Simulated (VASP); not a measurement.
# MgSe (P6_3mc) in VASP: further runs

The runs below take MgSe through equation of state, with PBE.

Program: VASP 6.6.1. These are calculated values, not measurements. Logs are shortened: lines on timing, memory, paths and dates and some standing lists are left out, and cuts for length are marked.

## Step 1: The structure

It takes space group P6_3mc (No. 186, hexagonal). The conventional cell has a = 4.253 Å, b = 4.253 Å, c = 6.868 Å, α = 90.00°, β = 90.00°, γ = 120.00°. Mg (site symmetry 3m) has 4 Se at 2.59 to 2.60 Å as nearest neighbours. Se (site symmetry 3m) is surrounded by 4 Mg at 2.59 to 2.60 Å.

The cell was built by a generator and needn't be a form met in nature.

## Step 2: Equation of state, PBE, 26.90 Å³/atom

Contents of INCAR:

```
PREC = Accurate
ENCUT = 520
EDIFF = 1E-6
ISMEAR = 0
SIGMA = 0.03
LREAL = False
LASPH = True
NELM = 100
ALGO = Normal
ISIF = 4
LWAVE = False
LCHARG = False
GGA = PE
IBRION = 2
NSW = 30
EDIFFG = -0.02
KPAR = 4
```

Contents of KPOINTS:

```
regular mesh
0
Gamma
  8 8 4
```

Contents of POSCAR:

```
MgSe
1.0
    4.2533280000      0.0000000000      0.0000000000
   -2.1266640000      3.6834900000      0.0000000000
    0.0000000000      0.0000000000      6.8678500000
Mg Se
2 2
Direct
    0.6666670000      0.3333330000      0.4983160000
    0.3333330000      0.6666670000      0.9983160000
    0.6666670000      0.3333330000      0.8768460000
    0.3333330000      0.6666670000      0.3768460000
```

Potentials or basis: VASP PAW PBE potentials, release 64 (Mg, Se).

Run with:

```bash
cat potpaw_PBE.64/Mg/POTCAR potpaw_PBE.64/Se/POTCAR > POTCAR
mpirun -np 4 vasp_std > vasp.out
```

OUTCAR:

```text
PREC = Accurate
   ENCUT = 520
   EDIFF = 1E-6
   ISMEAR = 0
   LREAL = False
   LASPH = True
   NELM = 100
   ISIF = 4
   GGA = PE
   IBRION = 2
   NSW = 30
   EDIFFG = -0.02

 ion  position               nearest neighbor table
   1  0.667  0.333  0.498-   4 2.59   4 2.59   4 2.59   3 2.60
   2  0.333  0.667  0.998-   3 2.59   3 2.59   3 2.59   4 2.60
   3  0.667  0.333  0.877-   2 2.59   2 2.59   2 2.59   1 2.60
   4  0.333  0.667  0.377-   1 2.59   1 2.59   1 2.59   2 2.60

  LATTYP: Found a hexagonal cell.
 ALAT       =     4.2533280000
 C/A-ratio  =     1.6147003006

  Lattice vectors:

 A1 = (   4.2533280000,   0.0000000000,   0.0000000000)
 A2 = (  -2.1266640000,   3.6834900000,   0.0000000000)
 A3 = (   0.0000000000,   0.0000000000,   6.8678500000)

Analysis of symmetry for initial positions (statically):
=====================================================================
 Subroutine PRICEL returns:
 Original cell was already a primitive cell.

 Routine SETGRP: Setting up the symmetry group for a
 hexagonal supercell.

 Subroutine GETGRP returns: Found 12 space group operations
 (whereof  6 operations were pure point group operations)
 out of a pool of 24 trial point group operations.

The static configuration has the point symmetry C_3v.
 The point group associated with its full space group is C_6v.

Analysis of symmetry for dynamics (positions and initial velocities):
=====================================================================
 Subroutine PRICEL returns:
 Original cell was already a primitive cell.

 Routine SETGRP: Setting up the symmetry group for a
 hexagonal supercell.

 Subroutine GETGRP returns: Found 12 space group operations
 (whereof  6 operations were pure point group operations)
 out of a pool of 24 trial point group operations.

The dynamic configuration has the point symmetry C_3v.
 The point group associated with its full space group is C_6v.

 Subroutine INISYM returns: Found 12 space group operations
 (whereof  6 operations are pure point group operations),
 and found     1 'primitive' translations

----------------------------------------------------------------------------------------

                                     Primitive cell

  volume of cell :     107.5992

  direct lattice vectors                    reciprocal lattice vectors
     4.253328000  0.000000000  0.000000000     0.235110013  0.135740833  0.000000000
    -2.126664000  3.683490000  0.000000000     0.000000000  0.271481665  0.000000000
     0.000000000  0.000000000  6.867850000     0.000000000  0.000000000  0.145605976

  length of vectors
     4.253328000  4.253327915  6.867850000     0.271481660  0.271481665  0.145605976

  position of ions in fractional coordinates (direct lattice)
     0.666667000  0.333333000  0.498316000
     0.333333000  0.666667000  0.998316000
     0.666667000  0.333333000  0.876846000
     0.333333000  0.666667000  0.376846000

  ion indices of the primitive-cell ions
   primitive index   ion index
                 1           1
                 2           2
                 3           3
                 4           4

----------------------------------------------------------------------------------------

 KPOINTS: regular mesh

Automatic generation of k-mesh.
 Grid dimensions read from file:
 generate k-points for:    8    8    4

 Generating k-lattice:

  Cartesian coordinates                     Fractional coordinates (reciprocal lattice)
     0.029388752  0.016967604  0.000000000     0.125000000 -0.000000000  0.000000000
     0.000000000  0.033935208  0.000000000     0.000000000  0.125000000  0.000000000
     0.000000000  0.000000000  0.036401494     0.000000000  0.000000000  0.250000000

  Length of vectors
     0.033935208  0.033935208  0.036401494

  Shift w.r.t. Gamma in fractional coordinates (k-lattice)
     0.000000000  0.000000000  0.000000000

 Subroutine IBZKPT returns following result:
 ===========================================

 Found     30 irreducible k-points:

 Following reciprocal coordinates:
            Coordinates               Weight
  0.000000  0.000000  0.000000      1.000000
  0.125000 -0.000000  0.000000      6.000000
  0.250000 -0.000000  0.000000      6.000000
  0.375000 -0.000000  0.000000      6.000000
  0.500000 -0.000000  0.000000      3.000000
  0.125000  0.125000  0.000000      6.000000
[... 16 lines left out ...]
  0.250000 -0.000000  0.500000      6.000000
  0.375000 -0.000000  0.500000      6.000000
 [... further k-points ...]
   k-points           NKPTS =     30   k-points in BZ     NKDIM =     30   number of bands    NBANDS=     12
   number of dos      NEDOS =    301   number of ions     NIONS =      4
   total plane-waves  NPLWV =  55296
   dimension x,y,z NGX =    32 NGY =   32 NGZ =   54
   dimension x,y,z NGXF=    64 NGYF=   64 NGZF=  108
   ions per type =               2   2
   NGX,Y,Z   is equivalent  to a cutoff of  12.51, 12.51, 13.07 a.u.
   NGXF,Y,Z  is equivalent  to a cutoff of  25.02, 25.02, 26.14 a.u.
 SYSTEM =  unknown system
   PREC   = accura    normal or accurate (medium, high low for compatibility)
   ISTART =      0    job   : 0-new  1-cont  2-samecut
   ICHARG =      2    charge: 1-file 2-atom 10-const
   ISPIN  =      1    spin polarized calculation?
   LNONCOLLINEAR =      F non collinear calculations
   LSORBIT =      F    spin-orbit coupling
   LASPH  =      T    aspherical Exc in radial PAW
   ENCUT  =  520.0 eV  38.22 Ry    6.18 a.u.   7.91  7.91 12.77*2*pi/ulx,y,z
   NELM   =    100;   NELMIN=  2; NELMDL= -5     # of ELM steps
   EDIFF  = 0.1E-05   stopping-criterion for ELM
   LREAL  =      F    real-space projection
   EDIFFG = -.2E-01   stopping-criterion for IOM
   NSW    =     30    number of steps for IOM
   IBRION =      2    ionic relax: 0-MD 1-quasi-New 2-CG
   NFREE  =      1    steps in history (QN), initial steepest desc. (CG)
   ISIF   =      4    stress and relaxation
   ISYM   =      2    0-nonsym 1-usesym 2-fastsym
   POTIM  = 0.5000    time-step for ionic-motion
   TEBEG  =    0.0;   TEEND  =   0.0 temperature during run
   PSTRESS=    0.0 pullay stress
   NELECT =      16.0000    total number of electrons
   NUPDOWN=      -1.0000    fix difference up-down
   EMIN   =  10.00;   EMAX   =-10.00  energy-range for DOS
   EFERMI =   0.00;   METHOD = LEGACY
   ISMEAR =     0;   SIGMA  =   0.03  broadening in eV -4-tet -1-fermi 0-gaus
   EFERMI_NEDOS =   21; number of points for ismear=-14 and -15
   IALGO  =     38    algorithm
   IMIX   =      4    mixing-type and parameters
     AMIX     =   0.40;   BMIX     =  1.00
     AMIX_MAG =   1.60;   BMIX_MAG =  1.00
  volume/ion in A,a.u.               =      26.90       181.53
  Fermi-wavevector in a.u.,A,eV,Ry     =   0.867318  1.638994 10.234857  0.752241
  Thomas-Fermi vector in A             =   1.985835
   LORBIT       =      0    0 simple, 1 ext, 2 COOP (PROOUT), +10 PAW based schemes
   GGA     = PE    functional components
   LHFCALC =     F    Hartree Fock is set to
   AEXX    =    0.0000 exact exchange contribution
   IVDW    =     0    specifies the selected vdW correction
   LEPSILON=     F    determine dielectric tensor
   LRPA    =     F    only Hartree local field effects (RPA)
 conjugate gradient relaxation of ions
 non-spin polarized calculation
 Gauss-broadening in eV      SIGMA  =   0.03
  energy-cutoff  :      520.00
  volume of cell :      107.60
 maximum number of plane-waves:      2919
 NGX is ok and might be reduce to    32
   NGX = 15   NGY = 15   NGZ = 25

 number of electron      15.9999999 magnetization

 Free energy of the ion-electron system (eV)
  ---------------------------------------------------
  ext. energy  EPLUGINS =         0.00000000
  ---------------------------------------------------
  free energy    TOTEN  =       -15.06031633 eV

  energy without entropy =      -15.06031633  energy(sigma->0) =      -15.06031633

 E-fermi :   0.7149     XC(G=0):  -8.0873

 val. band max:        0.5966561767   @ k =   0.0000   0.0000   0.0000
 cond. band min:       3.1561566867   @ k =   0.0000   0.0000   0.0000
 fundamental gap:      2.5595005101
 Fermi energy:         0.7148824758

 k-point     1 :       0.0000    0.0000    0.0000
  band No.  band energies     occupation
      1     -11.0012      2.00000
      2     -10.4524      2.00000
      3      -2.5743      2.00000
      4       0.1070      2.00000
      5       0.1070      2.00000
      6       0.5353      2.00000
      7       0.5353      2.00000
      8       0.5967      2.00000
      9       3.1562      0.00000
     10       4.4488      0.00000
     11       7.3464      0.00000
     12       7.3464      0.00000

 k-point     2 :       0.1250   -0.0000    0.0000
  band No.  band energies     occupation
      1     -10.9401      2.00000
      2     -10.4216      2.00000
      3      -2.4632      2.00000
      4      -0.3913      2.00000
      5      -0.0452      2.00000
      6      -0.0222      2.00000
      7       0.4912      2.00000
      8       0.5344      2.00000
      9       3.8277      0.00000
     10       5.0002      0.00000
     11       6.9564      0.00000
     12       7.6295      0.00000

 k-point     3 :       0.2500   -0.0000    0.0000
  band No.  band energies     occupation
      1     -10.7789      2.00000
      2     -10.3520      2.00000
      3      -2.1637      2.00000
      4      -1.3023      2.00000
      5      -0.9333      2.00000
      6      -0.2820      2.00000
      7       0.3229      2.00000
      8       0.3630      2.00000
      9       4.8115      0.00000
     10       5.3508      0.00000
     11       6.6488      0.00000
     12       7.2289      0.00000

 k-point     4 :       0.3750   -0.0000    0.0000
  band No.  band energies     occupation
      1     -10.5851      2.00000
      2     -10.3007      2.00000
      3      -2.1421      2.00000
      4      -1.7015      2.00000
      5      -1.4789      2.00000
      6      -0.4991      2.00000
      7      -0.0458      2.00000
      8       0.2283      2.00000
      9       4.9221      0.00000
     10       5.2710      0.00000
     11       5.9038      0.00000
     12       7.5542      0.00000

 k-point     5 :       0.5000   -0.0000    0.0000
  band No.  band energies     occupation
      1     -10.4814      2.00000
      2     -10.2983      2.00000
      3      -2.3718      2.00000
      4      -1.8751      2.00000
      5      -1.2707      2.00000
      6      -0.5806      2.00000
      7      -0.3264      2.00000
      8       0.1730      2.00000
      9       4.7635      0.00000
     10       5.2313      0.00000
     11       5.7064      0.00000
     12       7.4327      0.00000
[... 228 lines left out ...]
      1     -10.7447      2.00000
      2     -10.7447      2.00000
      3      -1.3676      2.00000
      4      -1.3676      2.00000
      5       0.3127      2.00000
      6       0.3127      2.00000
      7       0.3127      2.00000
      8       0.3127      2.00000
      9       4.6756      0.00000
     10       4.6756      0.00000
     11       7.4861      0.00000
     12       7.4863      0.00000

 k-point    22 :       0.1250   -0.0000    0.5000
  band No.  band energies     occupation
      1     -10.6965      2.00000
      2     -10.6965      2.00000
      3      -1.4263      2.00000
      4      -1.4263      2.00000
      5       0.0011      2.00000
      6       0.0011      2.00000
      7       0.2199      2.00000
      8       0.2199      2.00000
      9       5.1742      0.00000
     10       5.1742      0.00000
     11       6.6926      0.00000
     12       6.6926      0.00000

 k-point    23 :       0.2500   -0.0000    0.5000
  band No.  band energies     occupation
      1     -10.5749      2.00000
      2     -10.5749      2.00000
      3      -1.7626      2.00000
      4      -1.7626      2.00000
      5      -0.3083      2.00000
      6      -0.3083      2.00000
      7       0.0145      2.00000
      8       0.0145      2.00000
      9       5.2993      0.00000
     10       5.2994      0.00000
     11       6.6087      0.00000
     12       6.6087      0.00000

 k-point    24 :       0.3750   -0.0000    0.5000
  band No.  band energies     occupation
      1     -10.4451      2.00000
      2     -10.4451      2.00000
      3      -2.2524      2.00000
      4      -2.2524      2.00000
      5      -0.2783      2.00000
      6      -0.2783      2.00000
      7      -0.1696      2.00000
      8      -0.1696      2.00000
      9       4.8225      0.00000
     10       4.8225      0.00000
     11       6.3493      0.00000
     12       6.3493      0.00000

 [... further k-points ...]

------------------------ aborting loop because EDIFF is reached ----------------------------------------

  FORCE on cell =-STRESS in cart. coord.  units (eV):
  Direction    XX          YY          ZZ          XY          YZ          ZX
  --------------------------------------------------------------------------------------
  -------------------------------------------------------------------------------------
  Total        0.0162242      0.0162242     -0.0026280      0.0000000     -0.0000000      0.0000000
  in kB        0.2415816      0.2415816     -0.0391319      0.0000000     -0.0000000      0.0000000
  external PRESSURE =       0.1480104 kB  Pullay stress =       0.0000000 kB

 VOLUME and BASIS-vectors are now :
 -----------------------------------------------------------------------------
  energy-cutoff  :      520.00
  volume of cell :      107.60
      direct lattice vectors                 reciprocal lattice vectors
     4.253328000  0.000000000  0.000000000     0.235110013  0.135740833  0.000000000
    -2.126664000  3.683490000  0.000000000     0.000000000  0.271481665  0.000000000
     0.000000000  0.000000000  6.867850000     0.000000000  0.000000000  0.145605976

 POSITION                                       TOTAL-FORCE (eV/Angst)
 -----------------------------------------------------------------------------------
      2.12667      1.22783      3.42236        -0.000000      0.000000     -0.003533
     -0.00000      2.45566      6.85628        -0.000000     -0.000000     -0.003533
      2.12667      1.22783      6.02205        -0.000000      0.000000      0.003533
     -0.00000      2.45566      2.58812         0.000000     -0.000000      0.003533
 -----------------------------------------------------------------------------------
    total drift:                               -0.000756      0.000436     -0.000119

  FREE ENERGIE OF THE ION-ELECTRON SYSTEM (eV)
  ---------------------------------------------------
  free  energy   TOTEN  =       -15.0603163337 eV

  energy  without entropy=      -15.0603163337  energy(sigma->0) =      -15.06031633

 reached required accuracy - stopping structural energy minimisation
```

Run time: 7.2 s. Hardware: 4 MPI ranks of Intel Xeon 6975P-C (Granite Rapids), shared host; peak memory 0.24 GiB.

What came out:

| Item | Value |
| --- | --- |
| Free energy | -15.0603 eV |
| Pressure | 0.0 GPa |
| Largest force | 0.004 eV/Å |
| Band gap on the k mesh | 2.56 eV, direct |

(Continued in part 2 of 2.)
